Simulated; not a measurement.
## MgSe: single point with PBE

The system is MgSe.

```
CELL_PARAMETERS angstrom
3.05410 0.00000 0.00000
0.00000 3.11211 0.00000
0.00000 0.00000 4.87711
ATOMIC_POSITIONS crystal
Mg 0.00000 0.00000 0.00000
Se 0.00000 0.50000 0.50000
```

The cell was built by a generator and needn't be a form met in nature.

```json
{
  "Program": "unnamed code",
  "Task": "single point",
  "Functional": "PBE",
  "Potentials or basis": "built-in PAW",
  "Cutoff": "420 eV (not typed: the program's choice for these potentials)",
  "k mesh": "9 × 9 × 6",
  "Occupations": "gaussian, width 0.03 eV",
  "Spin": "no spin polarisation"
}
```

```
Pressure               : -0.2 GPa
Band gap on the k mesh : none (metal or under the smearing width)
```

Stress tensor (GPa, compression positive):
```
 2.07  0.00  0.00
 0.00  3.79  0.00
 0.00  0.00 -6.58
```

Levels at points of the mesh, in eV from the Fermi level:
```tsv
k point	band 11	band 12	band 13	band 14	band 15	band 16
(0.00, 0.00, 0.00)	-4.79	-3.48	0.28	0.82	5.70	7.17
(0.00, 0.00, -0.50)	-6.89	0.34	0.88	1.21	3.65	7.36
```

Wall time 1.9 s on 2 threads of Intel(R) Xeon(R) Platinum 8488C (Sapphire Rapids), with other jobs on the host, peak memory 0.42 GiB.
